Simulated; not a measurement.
# One structure, 3 elements: Cu3P, Cu3As, Cu3Sb

Plane-wave DFT with scalar-relativistic PAW potentials, cutoff 420 eV, Γ-centred meshes chosen by cell and gap, Gaussian smearing with energies taken to zero width. Every cell was relaxed (cell and atoms) in a run of its own, within the symmetry of its start. Functional: PBE.

All members share space group Pm-3n and the same sites; only the element on one set of sites changes (P, As, Sb). Members needn't be the stable form of their composition. Energies over the elements, where given, are against the elements' standard states in the same functional (H₂, N₂, O₂ and halogens uncorrected, Hg as a solid). The first member:

Space group Pm-3n (No. 223). a = 4.634 Å, b = 4.634 Å, c = 4.634 Å, α = 90.00°, β = 90.00°, γ = 90.00°
```json
{"atom": "Cu", "site": "6c", "symmetry": "-4m.2", "x": "0.0000", "y": "0.5000", "z": "0.2500"}
{"atom": "P", "site": "2a", "symmetry": "m-3.", "x": "0.0000", "y": "0.0000", "z": "0.0000"}
```

**Question.** How do size, gap and binding change down the group?

**Answer.**
| compound | V (Å³/atom) | a (Å) | energy over elements (eV/atom) |
| --- | --- | --- | --- |
| Cu3P | 12.44 | 4.634 | 0.090 |
| Cu3As | 13.49 | 4.761 | 0.110 |
| Cu3Sb | 15.16 | 4.950 | 0.129 |

Over the series the volume grows at each step down the group; all are metallic on the mesh; none is bound against its elements in this structure, and P comes closest.

Spin-orbit coupling is left out, which matters for the bands of heavy elements.

Cost: 7 timed runs behind this needed 5.4 s to 1.8 min of wall time each (median 18 s), on one thread of various Arm Neoverse and Intel Xeon processors (where recorded). Launch command of the longest: `dft run input.yaml --threads 1 --pin off --max-ram 2560MiB --backend cpu --events-out ev --progress --plain --runs-dir out`. Some hosts were shared, and the program was a development build.
